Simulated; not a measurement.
Theory: DFT PBE, scalar-relativistic, plane waves, PAW. All cells share a 420 eV cutoff and Γ-centred k meshes spaced at most about 0.3 Å⁻¹ (about 0.25 or finer for metals, 2π included). Spin is collinear in cells that carry moments; the others ran without spin or lost their moments.

These are static total energies at zero pressure.

Compare these two cells of Mg3MnP3, each relaxed at this level.

A. (parallel moments up to 3.5 μB)

```yaml
crystal:
  lattice:
    - [5.75381, 0.00000, 0.00000]
    - [-2.87691, 4.98295, 0.00000]
    - [0.00000, 0.00000, 4.41879]
  atoms:
    - { symbol: Mg, position: [0.50000, 0.00000, 0.50000] }
    - { symbol: Mg, position: [0.00000, 0.50000, 0.50000] }
    - { symbol: Mg, position: [0.50000, 0.50000, 0.50000] }
    - { symbol: Mn, position: [0.00000, 0.00000, 0.00000] }
    - { symbol: P, position: [0.33333, 0.66667, 0.00000] }
    - { symbol: P, position: [0.66667, 0.33333, 0.00000] }
    - { symbol: P, position: [0.00000, 0.00000, 0.50000] }
```

B. (no moments)

```yaml
crystal:
  lattice:
    - [5.06509, 0.00000, 0.00000]
    - [0.00000, 5.06509, 0.00000]
    - [0.00000, 0.00000, 5.06509]
  atoms:
    - { symbol: Mg, position: [0.00000, 0.50000, 0.50000] }
    - { symbol: Mg, position: [0.50000, 0.00000, 0.50000] }
    - { symbol: Mg, position: [0.50000, 0.50000, 0.00000] }
    - { symbol: Mn, position: [0.00000, 0.00000, 0.00000] }
    - { symbol: P, position: [0.50000, 0.00000, 0.00000] }
    - { symbol: P, position: [0.00000, 0.50000, 0.00000] }
    - { symbol: P, position: [0.00000, 0.00000, 0.50000] }
```

Question: Which is lower in energy, and by how much?

Answer: A is lower, by 64 meV/atom. A has space group P6/mmm (No. 191), 18.1 Å³/atom and no gap on its mesh; B has space group Pm-3m (No. 221), 18.6 Å³/atom and no gap. Counting P atoms around Mg and Mn (those within 1.25 times the shortest such distance or 1.15 times the sum of covalent radii), A has Mg 6, Mn 2 and B has Mg 4, Mn 6. Their magnetic states differ too, which can make part of the margin. In A, Mg is surrounded by 6 P at 2.76–2.88 Å and 4 Mg at 2.88 Å; Mn has 2 P at 2.21 Å; around P on a site of symmetry -6m2 lie 6 Mg at 2.76 Å; 1 more site not described. In B, Mg has 4 P at 2.53 Å; around Mn lie 6 P at 2.53 Å; P is surrounded by 2 Mn at 2.53 Å and 4 Mg at 2.53 Å. Both come from invented guesses. The lowest form computed is the arrangement of B with parallel moments up to 3.6 μB (Pm-3m), 254 meV/atom below it.

Another magnetic order may lie lower. Cells relaxed within their symmetry can be saddle points. Some types were kept out of the candidates beforehand, so the set may lack a known form.
